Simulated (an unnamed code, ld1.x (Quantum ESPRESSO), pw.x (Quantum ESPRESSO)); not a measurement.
**beryllium (Be): does the RRKJ potential hold in the solid?**

- Element: Be
- Generator: ld1.x (Quantum ESPRESSO) 7.5
- Type: norm-conserving RRKJ (Kleinman–Bylander form)
- Functional: PBEsol
- Relativity: scalar-relativistic
- Frozen core: [He]
- Valence charge: 2
- Reference configuration: 2s2 2p0
- Partial waves: 2p (bound, empty): rc 4.20 bohr; 3d channel at 0.45 Ry: rc 3.90 bohr; 2s (bound): rc 1.60 bohr
- Local potential: the s channel
- Core correction: none
- rho0: 0.005

Atomic tests: cutoffs needed: 10 Ry and 30 Ry (the cutoffs (Ry, on a coarse ladder) from which the occupation-weighted sum of valence levels, in a spherical-Bessel basis at the reference potential, stays within 10 and 1 mRy of its value at 400 Ry); ghost test: no extra level below or beside the all-electron valence levels (p, d, s, f tested) (spherical-Bessel basis up to 400 Ry, 20 bohr box); largest excitation error: -202 meV (all-electron minus pseudo) for 2s0 2p1, out of 5 test configurations.

Crystal test: diamond Be in pw.x 7.5, no spin, 9³ k-points, Fermi–Dirac smearing 0.01 Ry, cutoffs 40/160 Ry. The reference is all-electron LAPW (unnamed code) with the same functional, mesh and smearing; V0 and B0 come from Birch–Murnaghan fits to the pressures at five volumes. Errors are pseudo minus all-electron; Δ is the rms difference of the E(V) curves that follow from these fits, minima aligned, over ±6 % about the mean V0. Mesh and smearing are coarse, so the numbers serve the comparison and aren't converged zero-temperature values; the lattice is a test structure that the element need not adopt.

All-electron: a0 = 4.877 Å (V0 = 14.50 Å³/atom), B0 = 45.0 GPa.

Question: How far does the potential miss the all-electron equation of state?

Answer: mean pressure error (GPa): -8.48. The pressure does not cross zero within the volumes sampled, so no fit is given. The largest radius (4.20 bohr) exceeds half the bond length (2.00 bohr), so the spheres overlap, which is one possible source of error among others. This is a poor potential for the solid.

```csv
V (Å³/atom),P all-electron (GPa),P pseudo (GPa)
13.806,2.39,-6.90
14.170,1.07,-7.80
14.533,-0.11,-8.58
14.896,-1.17,-9.25
15.260,-2.12,-9.82
```

Question: At the middle volume, how do free energy and pressure move when the wave cutoff is lowered (ecutrho kept at four times it)?

Answer:

| cutoff (Ry) | shift of F (meV/atom) | shift of P (GPa) |
| --- | --- | --- |
| 18 | +10.3 | +0.08 |
| 24 | +9.2 | -0.00 |
| 32 | +3.1 | -0.09 |

The run at the middle volume (35 k-points, 7 iterations) took about 3.6 s on one core of a shared host (Neoverse-V1, 32 threads, 247 GiB, load 24).
